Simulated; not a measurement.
Method: DFT PBE, scalar-relativistic, plane waves, PAW. All cells share a 420 eV cutoff and Γ-centred k meshes spaced at most about 0.3 Å⁻¹ (about 0.25 or finer for metals, 2π included). No spin polarisation.

These are static total energies at zero pressure.

Question: Which of these relaxed structures of B2As3 is the lowest in energy?
1.

```cif
data_structure
_symmetry_space_group_name_H-M 'R-3m:H'
_symmetry_Int_Tables_number 166
_cell_length_a 3.4297
_cell_length_b 3.4297
_cell_length_c 46.8790
_cell_angle_alpha 90.000
_cell_angle_beta 90.000
_cell_angle_gamma 120.000
_cell_volume 477.54
loop_
_atom_site_label
_atom_site_type_symbol
_atom_site_symmetry_multiplicity
_atom_site_Wyckoff_symbol
_atom_site_fract_x
_atom_site_fract_y
_atom_site_fract_z
_atom_site_occupancy
B1 B 6 c 0.66667 0.33333 0.93787 1
B2 B 6 c 0.00000 0.00000 0.87865 1
As1 As 6 c 0.66667 0.33333 0.98387 1
As2 As 6 c 0.00000 0.00000 0.92380 1
As3 As 6 c 0.33333 0.66667 0.86443 1
```

2.

```cif
data_structure
_symmetry_space_group_name_H-M 'P-3m1'
_symmetry_Int_Tables_number 164
_cell_length_a 3.4268
_cell_length_b 3.4268
_cell_length_c 15.3230
_cell_angle_alpha 90.000
_cell_angle_beta 90.000
_cell_angle_gamma 120.000
_cell_volume 155.83
loop_
_atom_site_label
_atom_site_type_symbol
_atom_site_symmetry_multiplicity
_atom_site_Wyckoff_symbol
_atom_site_fract_x
_atom_site_fract_y
_atom_site_fract_z
_atom_site_occupancy
B1 B 2 d 0.66667 0.33333 0.80925 1
B2 B 2 c 0.00000 0.00000 0.62883 1
As1 As 2 d 0.66667 0.33333 0.95028 1
As2 As 2 c 0.00000 0.00000 0.76623 1
As3 As 2 d 0.33333 0.66667 0.58447 1
```

Answer: 2. The other, cell 1, lies 18 meV/atom higher. Forms: cell 2 P-3m1; cell 1 R-3m. Counting As atoms around B (those within 1.25 times the shortest such distance or 1.15 times the sum of covalent radii, 1.27 where that leaves under three): cell 2 has B 4; cell 1 has B 4. Cell 2 and cell 1 both hold As–As nets. Both come from invented guesses. The lowest form computed isn't among them: it has B and As ordered on diamond sites, space group P-1 (No. 2), 15.5 Å³/atom and lies 48 meV/atom below the best shown. Even the lowest of the cells shown lies +0.26 eV/atom against the elements.

For metals, differences of a few meV/atom aren't resolved. Weakly bound directions are ill-defined at this level, which has no dispersion term (P-3m1, R-3m), and this can change margins and order among such cells. Cells relaxed within their symmetry can be saddle points. Some structure types and database cells were kept out of the candidates from the start, so a known form may be missing.
